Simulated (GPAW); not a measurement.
Runs of GPAW 26.7.0 on MgC2. The structure is cubic, space group Fm-3m (No. 225). Conventional cell: a = 5.102 Å, b = 5.102 Å, c = 5.102 Å, α = 90.00°, β = 90.00°, γ = 90.00°. Mg (site symmetry m-3m) has 8 C at 2.21 Å as nearest neighbours. Around C (site symmetry -43m) lie 4 Mg at 2.21 Å. The cell was built by a generator and needn't be a form met in nature.

| level | exact-exchange share | gap on the mesh (eV) |
| --- | --- | --- |
| PBE0 | 0.25 | (b) |
| PBEh(alpha) | 0.2 | (a) |
| PBEh(alpha) | 0.35 | 2.75 |
| PBEh(alpha) | 0.5 | 3.42 |
| PBEh(alpha) | 0.1 | 1.62 |

Alike in all rows: task single point; potentials or basis GPAW PAW data sets (gpaw-data 1.2.1), pw; no spin polarisation; cell as given; k mesh 3 × 3 × 3; cutoff (eV) 600; smearing fermi-dirac 0.05 eV; the mesh is coarse, so values aren't converged.

Problem. Fill in the values left out.

Solution. (a) 2.07; (b) 2.29.

Caveats: all runs use coarse meshes; exact exchange converges slowly with the k mesh, and this mesh is small; an odd mesh through Γ misses points on the zone boundary, where band edges often lie.

Runs at the PBE level aren't shown here.

Wall-clock times with 3 atoms in the input: PBEh(alpha) single point (4 runs), 1.9 to 2.3 min each; PBE0 single point, 2.3 min. They ran on 4 MPI ranks of Intel Xeon Platinum 8375C (Ice Lake). The times give a sense of scale, and aren't a controlled comparison. The hosts were shared with other jobs.
